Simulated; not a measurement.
## AlNi: settings compared

input.yaml:

```yaml
crystal:
  lattice:
    - [4.69245, 0.0, 0.0]
    - [-2.346225, 4.063784, 0.0]
    - [0.0, 0.0, 3.969581]
  atoms:
    - { symbol: Ni, position: [0.5, 0.0, 0.0] }
    - { symbol: Ni, position: [0.5, 0.5, 0.0] }
    - { symbol: Ni, position: [0.0, 0.5, 0.0] }
    - { symbol: Al, position: [0.3333, 0.6667, 0.5] }
    - { symbol: Al, position: [0.6666, 0.3333, 0.5] }
    - { symbol: Al, position: [0.0, 0.0, 0.0] }
  symmetry: { tolerance: 0.0003 }
kpoints:
  mp_grid: { grid: [5, 5, 5], shift: [0, 0, 0] }
magnetization:
  spin_polarized: false
scf:
  occupations: { method: fermi_dirac }
hamiltonian:
  pseudopotentials: { kind: paw }
  xc: r2scan
basis:
  ecutwfc: 500
output:
  forces: true
  stress: true
  eigenvalues: true
  write_density: true
  write_potential: true
  elf: true
  volumetric_format: npy
```

Run with:

```bash
dft run input.yaml --threads 1 --pin off --max-ram 2560MiB --backend cpu --events-out ev --progress --plain --runs-dir out
```

Origin of the cell: a known structure type with other elements, at an estimated volume, so it need not be a known compound.

The smearing width isn't typed, so it takes its default of 0.1 eV.

Output of this run (shortened):

```
Warning: the atoms were moved onto the symmetric positions of the space group found under crystal.symmetry.tolerance 3.0e-4 (fractional; no operation is sought that the atoms, as they stand i […]
Pseudopotentials: kind: paw
Pseudopotential: Ni, paw, valence charge 18, recommended cutoff 500 eV (meta_gga), Ni.paw
Pseudopotential: Al, paw, valence charge 3, recommended cutoff 500 eV (meta_gga), Al.paw
Functional definition: r2SCAN
  exchange = r2scan_x(k0 = k0, k1 = k1, a1 = a1)
  correlation = r2scan_c
Crystal: 6 atoms, lattice volume = 75.696 Å³
Basis set: ecut = 500 eV, 1941 PW (Γ), exchange–correlation on 144×144×120 points (64 copies of the dense FFT grid, shifted against one another)
Bands: 38, of which v1, the nominal top of the filled ones, is band 32 counted from 1 (31 counted from 0)
Symmetry: 24 space group operations
[… 8 lines left out …]
Initial density: superposition of atomic densities (neutral atoms: chi_scale 0, normalization atom), corrected by the library's trained network
Functional: x = r2scan, c = r2scan; τ floored in thin density (d = 2e-4 eV/Å³)
SCF iter   1: F=—  HF=-19159.641119 eV  Δρ=1.52e-2  dr2=1.34e-1  dr2_τ=1.95e-1
SCF iter   2: F=—  HF=-19159.832406 eV  Δρ=1.07e-2  dr2=3.78e-2  dr2_τ=7.86e-4  defer=6
SCF iter   3: F=—  HF=-19159.827482 eV  Δρ=6.94e-3  dr2=3.04e-2  dr2_τ=1.86e-4  defer=6
SCF iter   4: F=—  HF=-19159.824699 eV  Δρ=2.14e-3  dr2=3.85e-3  dr2_τ=5.98e-5  defer=6
SCF iter   5: F=—  HF=-19159.824428 eV  Δρ=7.16e-4  dr2=4.18e-4  dr2_τ=5.82e-6  defer=6
SCF iter   6: F=—  HF=-19159.824430 eV  Δρ=7.25e-4  dr2=3.16e-4  dr2_τ=7.97e-7  defer=6
SCF iter   7: F=—  HF=-19159.824409 eV  Δρ=5.84e-5  dr2=5.58e-6  dr2_τ=3.25e-8  defer=6
SCF iter   8: F=—  HF=-19159.824416 eV  Δρ=9.79e-5  dr2=5.06e-6  dr2_τ=8.12e-9  defer=6
SCF iter   9: F=-19159.824415 eV  HF=-19159.824415 eV  Δρ=1.03e-5  dr2=4.65e-8  dr2_τ=1.34e-9
SCF 1 converged in 9 iterations: F = -19159.824415 eV  dr2 = 4.65e-8
SCF converged after 9 iterations
Free energy (F): -19159.824415 eV
Harris-Foulkes:  -19159.824415 eV  (|F-HF|=2.04e-8)
Internal energy: -19159.747470 eV  (E = F + TS)
E sigma→0 (E₀):  -19159.785943 eV
Entropy (-TS):   -0.076945 eV (-12.824 meV/atom)
Fermi energy:    12.594483 eV
--- Per-component energies (eV) ---
  E_band       = -1160.958394
  E_kinetic    = 936.041676
  E_local      = -15341.462659  (includes V_loc(G=0)·N_el)
  E_nonlocal   = 1941.249469
  E_hartree    = 6706.932404
  E_xc         = -355.520862
  E_vxc        = -459.398209  (∫ρ·V_xc dr)
  E_paw        = -6347.485062  (= ΣΔE_a)
  E_vpaw       = -1683.290739  (= ΣTr[D̂ρ^β])
  E_aug_tail   = 0.000704  (compensation charges beyond the density's cutoff)
  E_vtau       = 32.007421  (kinetic-family band-sum trace: ∫τ·v_τ [+ j·A + Jᵃ·Aᵃ] dr)
  E_ewald      = -6698.422608
  E_core_change = -1.080530  (= ΣΔE_core)
  E_smearing   = -0.076945  (= −TS)
  Σ components = -19159.824415   (vs F -19159.824415, Δ=0.00e0)
--- Forces (eV/Å), atoms counted from 1 ---
  atom   1  Ni    -0.000000    -0.000000     0.000000
  atom   2  Ni    -0.000000     0.000000     0.000000
  atom   3  Ni    -0.000000     0.000000     0.000000
  atom   4  Al    -0.000000     0.000000     0.000000
  atom   5  Al    -0.000000    -0.000000     0.000000
  atom   6  Al    -0.000000    -0.000000     0.000000
  max |Σ_I F_I| component: 1.39e-17 eV/Å
--- Stress (GPa, compression-positive) ---
       21.084328       0.000000       0.000000
        0.000000      21.084328       0.000000
        0.000000       0.000000       6.026807
  P = ⅓ Tr σ = 16.0652 GPa (160.652 kbar)
```

The same input was run again with these changes:

1. `scf.lower_state_search` default → standard
2. `scf.mixing.algorithm` default → msr1; `scf.mixing.beta` default → 0.9; `scf.mixing.ndim` default → 8; `kpoints.mp_grid.grid` [5, 5, 5] → [3, 3, 3]; `hamiltonian.xc` r2scan → rpbe
3. `scf.lower_state_search` default → light
4. `scf.max_iter` default → 2.5

```
 run            end  SCF iterations  P (GPa)  max force component (eV/Å)  moment (μB)  ΔE(σ→0) (meV/atom)
base      converged               9    16.07                       0.000            –                   0
   1      converged               9    16.07                       0.000            –                0.00
   2      converged               9    24.94                       0.000            –                   –
   3      converged               9    16.07                       0.000            –                0.00
   4  input refused               0        –                           –            –                   –
```

Energies are compared only where functional, datasets, charge and starting cell are the same.

Not properties of the system: run 2 (too coarse or loose: `kpoints.mp_grid.grid` = [3, 3, 3]).

Caveats of the base run: no spin polarisation, so a magnetic state may lie lower; the k mesh is coarse if the cell is a metal.

Run 2: forces of this functional can be a tenth off on datasets made under PBE.

Time of the base run: 9 s on 1 thread of Arm Neoverse V2 (shared host), peak memory 0.51 GiB, from the program's own first density.
